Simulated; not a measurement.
# NbN: strong compression

The task here is to estimate one member of a computed series from the others.

Program: an electronic-structure code. Level of theory: DFT PBE, with the methods named in each step. These are calculated values, not measurements.

## The system as given

Symmetry: P6_3/mmc, No. 194, hexagonal system. The conventional cell has a = 3.504 Å, b = 3.504 Å, c = 5.431 Å, α = 90.00°, β = 90.00°, γ = 120.00°. Nb (site symmetry -3m) is surrounded by 6 N at 2.44 Å and 2 Nb at 2.72 Å. N (site symmetry -6m2) has 6 Nb at 2.44 Å as nearest neighbours.

Structure file:

```cif
data_structure
_symmetry_space_group_name_H-M 'P6_3/mmc'
_symmetry_Int_Tables_number 194
_cell_length_a 3.5041
_cell_length_b 3.5041
_cell_length_c 5.4313
_cell_angle_alpha 90.000
_cell_angle_beta 90.000
_cell_angle_gamma 120.000
_cell_volume 57.75
loop_
_atom_site_label
_atom_site_type_symbol
_atom_site_symmetry_multiplicity
_atom_site_Wyckoff_symbol
_atom_site_fract_x
_atom_site_fract_y
_atom_site_fract_z
_atom_site_occupancy
Nb1 Nb 2 a 0.00000 0.00000 0.00000 1
N1 N 2 c 0.33333 0.66667 0.25000 1
```

The file gives the conventional cell by its symmetry; the runs use the cell typed in the input.

Whether this phase is the stable one at these pressures isn't tested.

Atoms are numbered in the order of the input: Nb1, Nb2, N3, N4.

Set-up of the first run:

File input.yaml:

```yaml
crystal:
  lattice:
    - [3.5040516632, 0.0, 0.0]
    - [-1.7520258316, 3.0345977565, 0.0]
    - [0.0, 0.0, 5.4312800779]
  atoms:
    - { symbol: Nb, position: [0.0, 0.0, 0.0] }
    - { symbol: Nb, position: [0.0, 0.0, 0.5] }
    - { symbol: "N", position: [0.3333333333, 0.6666666667, 0.25] }
    - { symbol: "N", position: [0.6666666667, 0.3333333333, 0.75] }
kpoints:
  mp_grid: { grid: [11, 11, 6] }
scf:
  occupations: { method: fermi_dirac, width: 0.05 }
hamiltonian:
  xc: pbe
  pseudopotentials: { kind: paw }
output:
  forces: true
  stress: true
relax:
  f_tol: 0.005
  max_steps: 40
  cell: {}
```

Command:

```sh
dft run input.yaml --threads 1 --pin off --max-ram 3072MiB --backend cpu --events-out ev --progress --plain --runs-dir out
```

Among the steps run: Cell relaxed at zero pressure, PAW; Volume scaled by 1, PAW; Volume scaled by 1, PAW (source dft); Shape and atoms relaxed at 0.94 of the volume, PAW; Volume scaled by 0.94, PAW; Shape and atoms relaxed at 0.88 of the volume, PAW; Volume scaled by 0.88, PAW; Shape and atoms relaxed at 0.8 of the volume, PAW; Volume scaled by 0.8, PAW; Volume scaled by 0.8, PAW (core large); Shape and atoms relaxed at 0.72 of the volume, PAW; Volume scaled by 0.72, PAW; Shape and atoms relaxed at 0.64 of the volume, PAW; Volume scaled by 0.64, PAW; Shape and atoms relaxed at 0.55 of the volume, PAW; More of the same log: shape and atoms relaxed at 0.55 of the volume; Volume scaled by 0.55, PAW; Volume scaled by 0.55, PAW (cutoff 300 eV).

One of the session's tables, all rows but one given; the rest of the session is left out.

| method | volume over the first | volume (Å³/atom) | pressure (GPa) |
| --- | --- | --- | --- |
| PAW | 1 | 10.925 | 0.00 |
| PAW | 0.94 | 10.269 | 21.42 |
| PAW | 0.88 | 9.614 | 50.92 |
| PAW | 0.8 | 8.740 | 108.44 |
| PAW | 0.72 | 7.866 | 197.80 |
| PAW | 0.64 | 6.992 | 338.43 |
| PAW | 0.55 | 6.009 | 601.42 |
| PAW (core large) | 0.8 | 8.740 | 108.44 |
| PAW (cutoff 300 eV) | 0.55 | 6.009 | 599.55 |
| PAW (source dft) | 1 | ? | ? |

**Question.** Estimate the row for PAW (source dft), 1.

As computed: volume (Å³/atom): 10.925; pressure (GPa): 0.04.

Caveats from the session: Warnings in the runs' records: datasets by core, cutoff below recommended.

Time and hardware: 17 timed runs behind this (inputs of 4 atoms) took 1.4 to 22 s of wall time each (median 2.6 s), on one thread of Intel Xeon 6975P-C (Granite Rapids). The hosts were shared with other jobs. The program was a development build.
